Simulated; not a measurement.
BeGeSb2 (ordering on wurtzite) by several functionals

All numbers come from an electronic-structure code. Non-magnetic throughout. Whether this structure exists isn't addressed.

The cell is an ordered 4-atom cell of BeGeSb2 on the wurtzite lattice (P3m1); cell and atoms were relaxed with r2SCAN. It is trigonal, P3m1 (No. 156); conventional cell a = 4.140 Å, c = 6.860 Å, 25.46 Å³ an atom. Be has 4 Sb at 2.44–2.53 Å; Ge has 4 Sb at 2.63–2.67 Å; Sb has 1 Be at 2.53 Å and 3 Ge at 2.67 Å; Sb has 3 Be at 2.44 Å and 1 Ge at 2.63 Å.

```
Be Ge Sb
1.0
     4.14026    0.00000    0.00000
    -2.07013    3.58557    0.00000
     0.00000    0.00000    6.85998
Be Ge Sb
1 1 2
Direct
  0.33333 0.66667 0.97755
  0.66667 0.33333 0.52153
  0.33333 0.66667 0.34658
  0.66667 0.33333 0.90433
```

Gaps on the r2SCAN cell, each the least over its mesh and the special points:
```json
{"level": "LDA", "k mesh": "12×12×4", "gap (eV)": "none (overlap 0.56)", "kind": "–", "edges": "–", "least direct gap (eV)": "–"}
{"level": "PBE", "k mesh": "12×12×4", "gap (eV)": "none (overlap 0.49)", "kind": "–", "edges": "–", "least direct gap (eV)": "–"}
{"level": "PBE+SOC", "k mesh": "12×12×4", "gap (eV)": "none (overlap 0.37)", "kind": "–", "edges": "–", "least direct gap (eV)": "–"}
{"level": "r2SCAN", "k mesh": "12×12×4", "gap (eV)": "none (overlap 0.37)", "kind": "–", "edges": "–", "least direct gap (eV)": "–"}
```
All runs use a smearing of 0.02 eV.
Wave cutoffs: 420 eV, 500 eV (r2SCAN).
Points off the special ones are mesh points or PBE's searched band edges, reused at the other levels.

r2SCAN gives no gap: the lowest nominally empty band dips 0.37 eV below the top of the last filled one (its bottom at k = (0, 1/3, 1/4), the top at Γ), so the cell is a metal or semimetal at this level. With PBE+SOC the bands overlap by 0.37 eV (counted from 1, band 46 peaks at Γ–A (0.50 of the way from Γ) and band 47 bottoms out at k = (0, 1/3, 1/4)): no gap.

No level opens a gap, but no hybrid is among them, and semilocal functionals can close a real gap.

Only the levels marked +SOC include spin-orbit coupling.

Coordinates of k points refer to the reciprocal vectors of the primitive cell of the runs.

Time and hardware: 6 timed runs behind this (inputs of 4 atoms) took 25 s to 1.9 min of wall time each (median 67 s), on 2 threads of Intel Xeon at 2.5 GHz (Skylake/Cascade Lake). Among them: LDA single point, 25 s; PBE band structure, 36 s; r2SCAN single point, 66 s; PBE relaxation, 68 s; r2SCAN relaxation, 1.8 min. Launch command: `dft run input.yaml --threads 2 --pin off --max-ram 2211MiB --backend cpu --events-out ev --progress --plain --runs-dir out`. This isn't a like-for-like benchmark. The hosts were shared, and the program was a development build.
